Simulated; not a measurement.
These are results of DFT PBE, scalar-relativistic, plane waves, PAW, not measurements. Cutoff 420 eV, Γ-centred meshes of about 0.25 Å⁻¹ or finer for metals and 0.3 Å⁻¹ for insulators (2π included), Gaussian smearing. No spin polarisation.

These relaxed cells of Al2W3 both derive from the bcc lattice, more or less distorted, and differ in how Al and W are arranged on its sites.

Cell 1.

```cif
data_structure
_symmetry_space_group_name_H-M 'I4/mmm'
_symmetry_Int_Tables_number 139
_cell_length_a 3.3081
_cell_length_b 3.3081
_cell_length_c 14.2240
_cell_angle_alpha 90.000
_cell_angle_beta 90.000
_cell_angle_gamma 90.000
_cell_volume 155.66
loop_
_atom_site_label
_atom_site_type_symbol
_atom_site_symmetry_multiplicity
_atom_site_Wyckoff_symbol
_atom_site_fract_x
_atom_site_fract_y
_atom_site_fract_z
_atom_site_occupancy
Al1 Al 4 e 0.00000 0.00000 0.40329 1
W1 W 4 e 0.00000 0.00000 0.20338 1
W2 W 2 a 0.00000 0.00000 0.00000 1
```

Cell 2.

```cif
data_structure
_symmetry_space_group_name_H-M 'R-3m:H'
_symmetry_Int_Tables_number 166
_cell_length_a 4.4617
_cell_length_b 4.4617
_cell_length_c 13.6838
_cell_angle_alpha 90.000
_cell_angle_beta 90.000
_cell_angle_gamma 120.000
_cell_volume 235.90
loop_
_atom_site_label
_atom_site_type_symbol
_atom_site_symmetry_multiplicity
_atom_site_Wyckoff_symbol
_atom_site_fract_x
_atom_site_fract_y
_atom_site_fract_z
_atom_site_occupancy
Al1 Al 6 c 0.66667 0.33333 0.93620 1
W1 W 6 c 0.33333 0.66667 0.85768 1
W2 W 3 a 0.00000 0.00000 0.00000 1
```

Q: Which of the two orders is favoured, and by what margin per atom?

A: Cell 2 (R-3m) is lower; cell 1 (I4/mmm) lies 70 meV/atom higher. Cell 2, 15.7 Å³/atom, no gap on its mesh: Al is surrounded by 7 W at 2.72–2.82 Å, 1 Al at 2.82 Å, 3 W at 3.11 Å and 3 Al at 3.11 Å; W on a site of symmetry 3m is surrounded by 4 W at 2.61–2.66 Å, 4 Al at 2.79–2.82 Å, 3 Al at 3.11 Å and 3 W at 3.23 Å; W on a site of symmetry -3m has 2 W at 2.61 Å, 6 Al at 2.72 Å and 6 W at 3.23 Å. Cell 1, 15.6 Å³/atom, no gap on its mesh: around Al lie 9 W at 2.71–2.84 Å, 1 Al at 2.75 Å and 4 Al at 3.31 Å; W on a site of symmetry 4mm is surrounded by 4 W at 2.69 Å, 5 Al at 2.79–2.84 Å, 1 W at 2.89 Å and 4 W at 3.31 Å; W on a site of symmetry 4/mmm has 8 Al at 2.71 Å, 2 W at 2.89 Å and 4 W at 3.31 Å. Another cell of the search lies lower still, by 36 meV/atom.

Spin–orbit coupling, which can matter for W, is left out. Cells relaxed within their symmetry can be saddle points. Other orderings may lie lower.

Run times: 3 of the runs behind this (PBE cell relaxation; inputs of 5 atoms) took 99 s to 2.3 min of wall time each, on one thread of Intel Xeon Platinum 8259CL (Skylake/Cascade Lake). Launch command: `dft run input.yaml --threads 1 --pin off --max-ram 2560MiB --backend cpu --events-out ev --progress --plain --runs-dir out`. The hosts were shared, and the program was a development build.
